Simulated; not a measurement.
Forms of SiP₇: one energy to predict

Method: DFT PBE, scalar-relativistic, plane waves, PAW. All cells share a 420 eV cutoff and Γ-centred k meshes spaced about 0.3 Å⁻¹ or finer (0.25 for metals, 2π included). No spin polarisation.

All energies are static (0 K, no zero-point motion). Rows are sorted by volume; energies count from the lowest form computed. Coordination counts P atoms around Si (those within 1.25 times the shortest such distance or 1.15 times the sum of covalent radii; a plus sign parts nearer from farther groups).

```
row   form    source  atoms  coordination  V (Å³/atom)  gap on mesh (eV)  ΔE (meV/atom)
  1   Fmmm  invented      8          Si 6         14.8                 0             54
  2  Pm-3m  invented      8          Si 6         14.8                 0             57
  3    R3m  invented      8        Si 3+3         16.6                 0              0
  4     Pm  invented      8          Si 3         19.0                 0              ?
  5  P-3m1  invented     16          Si 3         21.8                 0             48
```

The cell of row 4:

```
Si P
1.0
     4.25510    0.00000    0.00000
     0.00000    3.38585    0.00000
    -0.40664    0.00000   10.56873
Si P
1 7
Cartesian
  -0.0419 0.0000 9.3880
  2.4374 1.6929 0.9947
  1.4832 1.6929 9.3810
  3.9137 0.0000 1.0488
  2.2215 0.0000 6.4137
  1.5785 0.0000 4.2489
  0.1023 1.6929 4.3139
  3.6990 1.6929 6.4860
```

Task: How far above the lowest form does the open row lie?

Result: 60 meV/atom, which puts it level, within the accuracy, with row 2, the highest in the table. Counting P atoms around Si, row 4 has Si 3 and the lowest form (row 3) has Si 3+3. Row 4 and the lowest form (row 3) both hold P–P nets.

An observed structure of this formula, if there is one, may be missing.

For metals, differences of a few meV/atom aren't resolved. Weakly bound directions are ill-defined at this level, which has no dispersion term (P-3m1, Pm), and this can change margins and order among such cells. In R3m, Fmmm, Pm-3m, Pm an odd number of electrons in the primitive cell allows no gap without spin; a larger cell or a magnetic state could open one. Cells relaxed within their symmetry can be saddle points. Some structure types and database cells were kept out of the candidates from the start, so a known form may be missing.

Wall time of the runs, where recorded: PBE cell relaxation (10 runs, 8 to 16 atoms), 11 s to 11 min each on one thread; PBE phonon run, 1.9 min on 3 threads. They ran on Intel Xeon at 2.7 GHz. Launch command of the longest: `dft run input.yaml --threads 1 --pin off --max-ram 2560MiB --backend cpu --events-out ev --progress --plain --runs-dir out`. The times give a sense of scale, and aren't a controlled comparison. The hosts were shared, so the times are rough. The program was a development build.
